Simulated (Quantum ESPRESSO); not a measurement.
Set up this calculation in Quantum ESPRESSO 7.5, as the native input.

```
Task                        : relaxation of the atoms
Functional                  : LDA
Potentials or basis         : GBRV 1.5 LDA
Cutoff                      : 612 eV
Density cutoff              : 4898 eV
k mesh                      : 6 × 6 × 1
Occupations                 : fermi-dirac, width 0.05 eV
Spin                        : no spin polarisation
Form of the LDA correlation : PZ81
Mixing beta                 : 0.5
Most SCF iterations         : 120
SCF threshold               : 3.4e-09 Ry
Most ionic steps            : 40
Forc conv thr               : 0.0004 Ry/bohr
Etot conv thr               : 1e-05 Ry
Ion dynamics                : bfgs
```

Sr4Ti3O10, a slab with vacuum:

```
Sr O Ti
1.0
     3.90500    0.00000    0.00000
     0.00000    3.90500    0.00000
     0.00000    0.00000   23.71500
Sr O Ti
4 10 3
Cartesian
  0.0000 0.0000 6.0000
  0.0000 0.0000 9.9050
  0.0000 0.0000 13.8100
  0.0000 0.0000 17.7150
  1.9525 1.9525 6.0000
  1.9525 0.0000 7.9525
  0.0000 1.9525 7.9525
  1.9525 1.9525 9.9050
  1.9525 0.0000 11.8575
  0.0000 1.9525 11.8575
  1.9525 1.9525 13.8100
  1.9525 0.0000 15.7625
  0.0000 1.9525 15.7625
  1.9525 1.9525 17.7150
  1.9525 1.9525 7.9525
  1.9525 1.9525 11.8575
  1.9525 1.9525 15.7625
```

One way to write it, as run:

pw.in

```
&CONTROL
  calculation = 'relax'
  prefix = 'pwscf'
  outdir = './tmp'
  pseudo_dir = './pseudo'
  tprnfor = .true.
  disk_io = 'low'
  nstep = 40
  forc_conv_thr = 0.0004
  etot_conv_thr = 1d-05
/
&SYSTEM
  ibrav = 0
  nat = 17
  ntyp = 3
  ecutwfc = 45
  ecutrho = 360
  nbnd = 86
  occupations = 'smearing'
  smearing = 'fd'
  degauss = 0.00367493
/
&ELECTRONS
  conv_thr = 3.4d-09
  electron_maxstep = 120
  mixing_beta = 0.5
/
&IONS
  ion_dynamics = 'bfgs'
/
ATOMIC_SPECIES
Sr    87.6200 sr_lda_v1.uspp.F.UPF
O     15.9990 o_lda_v1.2.uspp.F.UPF
Ti    47.8670 ti_lda_v1.4.uspp.F.UPF
CELL_PARAMETERS angstrom
   3.9050000000    0.0000000000    0.0000000000
   0.0000000000    3.9050000000    0.0000000000
   0.0000000000    0.0000000000   23.7150000000
ATOMIC_POSITIONS crystal
Sr     0.0000000000    0.0000000000    0.2530044276
O      0.5000000000    0.5000000000    0.2530044276
Ti     0.5000000000    0.5000000000    0.3353362851
O      0.5000000000    0.0000000000    0.3353362851
O      0.0000000000    0.5000000000    0.3353362851
Sr     0.0000000000    0.0000000000    0.4176681425
O      0.5000000000    0.5000000000    0.4176681425
Ti     0.5000000000    0.5000000000    0.5000000000
O      0.5000000000    0.0000000000    0.5000000000
O      0.0000000000    0.5000000000    0.5000000000
Sr     0.0000000000    0.0000000000    0.5823318575
O      0.5000000000    0.5000000000    0.5823318575
Ti     0.5000000000    0.5000000000    0.6646637149
O      0.5000000000    0.0000000000    0.6646637149
O      0.0000000000    0.5000000000    0.6646637149
Sr     0.0000000000    0.0000000000    0.7469955724
O      0.5000000000    0.5000000000    0.7469955724
K_POINTS automatic
6 6 1 0 0 0
```

Potentials or basis: GBRV 1.5 LDA.

The run is started by

```console
$ OMP_NUM_THREADS=1 mpirun -n 8 pw.x -nk 2 -in pw.in > pw.out
```

Results of the run:

The energy gained by relaxing is 34.1 meV/atom. The ionic steps are 18 and the band gap on the k mesh is 1.79 eV, indirect (least direct gap 2.07 eV).

It took 21 min on 8 MPI ranks on Arm Neoverse N1, with other jobs on the host, peak memory 1.9 GiB a rank.
